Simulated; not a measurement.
A relaxed cell of NbMo3S8 is given with its symmetry left out. The cell was found from a structure generator's guess, not taken from experiment.

All numbers below come from DFT PBE, scalar-relativistic, plane waves, PAW. Cutoff 420 eV, Γ-centred mesh, Gaussian smearing, no spin polarisation.

```cif
data_structure
_symmetry_space_group_name_H-M 'P 1'
_symmetry_Int_Tables_number 1
_cell_length_a 3.2559
_cell_length_b 3.2559
_cell_length_c 26.6870
_cell_angle_alpha 90.000
_cell_angle_beta 90.000
_cell_angle_gamma 120.000
_cell_volume 245.00
loop_
_atom_site_label
_atom_site_type_symbol
_atom_site_fract_x
_atom_site_fract_y
_atom_site_fract_z
_atom_site_occupancy
Nb1 Nb 0.00000 0.00000 0.00000 1
Mo1 Mo 0.00000 0.00000 0.74970 1
Mo2 Mo 0.00000 0.00000 0.25030 1
Mo3 Mo 0.00000 0.00000 0.50000 1
S1 S 0.33333 0.66667 0.80775 1
S2 S 0.33333 0.66667 0.05972 1
S3 S 0.33333 0.66667 0.30840 1
S4 S 0.33333 0.66667 0.55808 1
S5 S 0.66667 0.33333 0.94028 1
S6 S 0.66667 0.33333 0.19225 1
S7 S 0.66667 0.33333 0.44192 1
S8 S 0.66667 0.33333 0.69160 1
```

Energies over the elements count from the elements' standard structures at the same level, with no fitted energy shifts.

(1) Find its symmetry and describe it.

(2) What is its formation energy per atom?

(3) Is it a metal?

Results:

(1) P-3m1 (No. 164). Conventional cell: a = 3.256 Å, c = 26.687 Å. Around Nb lie 6 S at 2.46 Å; around Mo on a site of symmetry 3m lie 6 S at 2.44 Å; around Mo on a site of symmetry -3m lie 6 S at 2.44 Å; around S on its first site lie 3 Mo at 2.44 Å; 3 more sites not described.

(2) −0.70 eV/atom. Whether it is stable depends on the other phases of the system, which aren't compared here.

(3) Yes, bands cross the Fermi level on the 12×12×2 mesh.

The last run used a 12×12×2 mesh (in the run's order of axes) for its 12-atom cell and Gaussian smearing of 0.10 eV. Weakly bound directions are ill-defined at this level, which has no dispersion term. An odd number of electrons in the primitive cell allows no gap without spin; a larger cell or a magnetic state could open one. The reference form of S is held partly by dispersion forces, which this level lacks. Symmetry constrained the relaxation, so the result can be a saddle point.

Wall times with 12 atoms in the input, where recorded: PBE single point, 17 s; PBE cell relaxation (2 runs), 79 to 86 s each. They ran on 4 threads of Intel Xeon at 2.5 GHz (Skylake/Cascade Lake). Launch command: `dft run input.yaml --threads 4 --pin off --max-ram 8192MiB --backend cpu --events-out ev --progress --plain --runs-dir out`. The times give a sense of scale, and aren't a controlled comparison. The hosts were shared, so the times are rough. The program was a development build.
